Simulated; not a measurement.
Method: DFT PBE, scalar-relativistic, plane waves, PAW. All cells share a 420 eV cutoff and Γ-centred k meshes spaced at most about 0.3 Å⁻¹ (about 0.25 or finer for metals, 2π included). No spin polarisation.

These are static total energies at zero pressure.

Two forms of Al2RuN3 were relaxed alike.

A.

```
Al Ru N
1.0
     2.76880    1.59857    2.54130
    -2.76880    1.59857    2.54130
     0.00000   -3.19714    2.54130
Al Ru N
2 1 3
Direct
  0.67766 0.67766 0.67766
  0.32234 0.32234 0.32234
  0.00000 0.00000 0.00000
  0.00000 0.50000 0.00000
  0.50000 0.00000 0.00000
  0.00000 0.00000 0.50000
```

B.

```
Al Ru N
1.0
     3.13738    0.00000    0.00000
     1.52379    5.30862    0.00000
     1.52107    0.59705    8.81382
Al Ru N
4 2 6
Direct
  0.15124 0.47381 0.40487
  0.59266 0.18291 0.84439
  0.52171 0.89460 0.24299
  0.41941 0.72025 0.67425
  0.79053 0.07265 0.54433
  0.20936 0.76245 0.99949
  0.49873 0.52929 0.85768
  0.58369 0.49356 0.52154
  0.11831 0.70335 0.23485
  0.19873 0.05103 0.75522
  0.57760 0.99167 0.03093
  0.33804 0.12444 0.38945
```

**Question.** Which is lower in energy, and by how much?

**Answer.** B is lower, by 0.62 eV/atom. A has space group R-3m (No. 166), 11.2 Å³/atom and no gap on its mesh; B has space group P1 (No. 1), 12.2 Å³/atom and no gap. Counting N atoms around Al and Ru (those within 1.25 times the shortest such distance or 1.15 times the sum of covalent radii, 1.27 where that leaves under three; a plus sign parts nearer from farther groups; a slash parts the counts of unlike sites), A has Al 3, Ru 6 and B has Al 3/4, Ru 4/3+2. The lower one is the more open, so pressure narrows the difference. Origin: A, invented; B, invented, then shaken at random and relaxed again. Shaken at random and relaxed again, A falls into B, 0.62 eV/atom lower, so it is a saddle point or a shallow minimum.

Cells without such a test can be saddle points.
